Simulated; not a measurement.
The elements of this relaxed trial crystal are hidden behind letters.

```
lattice vectors (Å)
   0.0000    7.3849    7.3849
   7.3849    0.0000    7.3849
   7.3849    7.3849    0.0000
fractional positions
X 0.6250 0.1250 0.1250
X 0.1250 0.6250 0.1250
X 0.1250 0.1250 0.6250
X 0.1250 0.1250 0.1250
Z 0.5000 0.5000 0.5000
Q 0.2500 0.2500 0.2500
Q 0.0000 0.0000 0.0000
Q 0.7500 0.7500 0.7500
```

Computed with DFT PBE, scalar-relativistic, plane waves, PAW. Settings of the last relaxation (8-atom cell): 420 eV, 4×4×4 k points, Gaussian smearing of 0.02 eV, no spin polarisation.

```
Space group                              : F-43m (No. 216)
Conventional cell                        : a = 14.770 Å
Volume per atom                          : 100.69 Å³
Density                                  : 1.48 g/cm³
Energy over the elements                 : −1.385 eV/atom
Gap on the 4×4×4 mesh of the 8-atom cell : 1.49 eV
```

Energies are uncorrected and count from the elements' standard states at the same level.

Q: X is an s-block element of period 6, Z is a p-block element of period 4 and Q is a p-block element of period 3. Which elements are they?

A: X = Cs, Z = Br, Q = Cl, so the formula is Cs4BrCl3. Density times volume gives a mean mass of 1.48 × 100.69/1.6605 = 89.7 u per atom, and this set has 89.7 u. Cs has 2 Cl at 3.20 Å, 6 Cs at 5.22 Å, 3 Cl at 6.12 Å and 3 Br at 6.12 Å; around Br lie 12 Cs at 6.12 Å and 8 Cl at 6.40 Å (long against the sum of covalent radii); around Cl on its first site lie 4 Cs at 3.20 Å, 4 Br at 6.40 Å and 4 Cl at 6.40 Å; 2 more sites not described. Other sets within the hints have nearly the same mass, so mass alone doesn't settle it; this one was computed.

Kohn–Sham gaps at this level usually fall short of measured ones. Symmetry constrained the relaxation, so the result can be a saddle point.

Wall-clock times with 8 atoms in the input, where recorded: PBE single point, 27 s; PBE cell relaxation (2 runs), 4 to 5.9 min each. They ran on one thread of Arm Neoverse N1. Launch command: `dft run input.yaml --threads 1 --pin off --max-ram 2560MiB --backend cpu --events-out ev --progress --plain --runs-dir out`. The times give a sense of scale, and aren't a controlled comparison. The hosts were shared with other jobs. The program was a development build.
